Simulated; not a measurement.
# GdN in the rocksalt structure

Computed with an electronic-structure code (plane waves, PAW, 420 eV cutoff): PBE+U (U_eff = 6 eV on Gd 4f), scalar-relativistic, collinear spin, 10×10×10 k-mesh, Gaussian smearing of 0.05 eV; PAW files: the program's generated set soft_2.

```yaml
crystal:
  lattice:
    - [0.00000, 2.50112, 2.50112]
    - [2.50112, 0.00000, 2.50112]
    - [2.50112, 2.50112, 0.00000]
  atoms:
    - { symbol: Gd, position: [0.50000, 0.50000, 0.50000] }
    - { symbol: N, position: [0.00000, 0.00000, 0.00000] }
```

The start was a prototype's sites filled with these elements; the Crystallography Open Database holds the compound in this structure.

Magnetic state: ferromagnetic, site spin moments Gd 6.94; N -0.14 μB.

The cell is relaxed to zero pressure at this level.

Path: Γ–X–U | K–Γ–L–W–X, with Γ = (0.000, 0.000, 0.000), X = (0.500, 0.000, 0.500), U = (0.625, 0.250, 0.625), K = (0.375, 0.375, 0.750), L = (0.500, 0.500, 0.500), W = (0.500, 0.250, 0.750) in reciprocal vectors of the calculation's cell.

**Question.** Is it a metal or an insulator, and if it has a gap, where are the band edges on this path?

**Answer.** A metal: bands cross the Fermi level.

Bands as a text map, energy in eV from the Fermi level (dashes), each leg drawn with the same width, + spin up, o spin down, # both:
```
  3.71 |o#+               o+   ooo  #       ##++o       
  3.43 |o                  + o#o# +o          oo        
  3.14 |+o                 o## + oo+            #       
  2.86 | +              #   ++   ++                     
  2.57 |+                    +++++               #      
  2.29 | +o           oo                                
  2.00 |             o++                          #     
  1.71 |  +o         +                                  
  1.43 |            o                              #    
  1.14 |   +o      o+                               o   
  0.86 |          o+                                +   
  0.57 |    +o   o+                                  o  
  0.29 |+     ooo+            +++                    +oo
  0.00 |-+---+--+-------------+-----------------------+-
 -0.29 |o ++++++++           + o +                   +++
 -0.57 | #oooooo#o++        +#o o+                   o#o
 -0.86 | o       #oo+       o#   o+                 ##  
 -1.14 |       ooo#oo###o o#     oo           ooooo##ooo
 -1.43 |      o+++++#+##+#+ #o    +#        o#+++++#++++
 -1.71 |  +   +     +o  #         o        o#+    #     
 -2.00 |  o  o       +oo ###+       #     ##   ++#      
 -2.29 |     +        ++    o      + #####+  ##oo       
 -2.57 |   ##           #          o        o           
 -2.86 |                   #                +           
 -3.14 |                 ##         #      #            
 -3.43 |                                  o             
 -3.71 |                             #   o+             
 -4.00 |                              ooo+              
        Γ      X      UK       Γ       L       W       X
```

Formal charges Gd³⁺, N³⁻ leave Gd³⁺ with an open 4f⁷ shell. Exchange should fill one spin channel of a half-filled shell and leave an insulator, so a metal points to the functional or the structure. The run still finds no gap: within 0.1 eV of the Fermi level the projected states are 73 % N 2p, 25 % Gd 5d.

It ran for 11 s on 2 threads of Arm Neoverse V1 (shared host), peak memory 0.41 GiB.

Spin–orbit coupling, which matters for such heavy elements, is left out. The run wasn't fully tested for a lower electronic state. Site moments are of spin, integrated over atomic spheres.
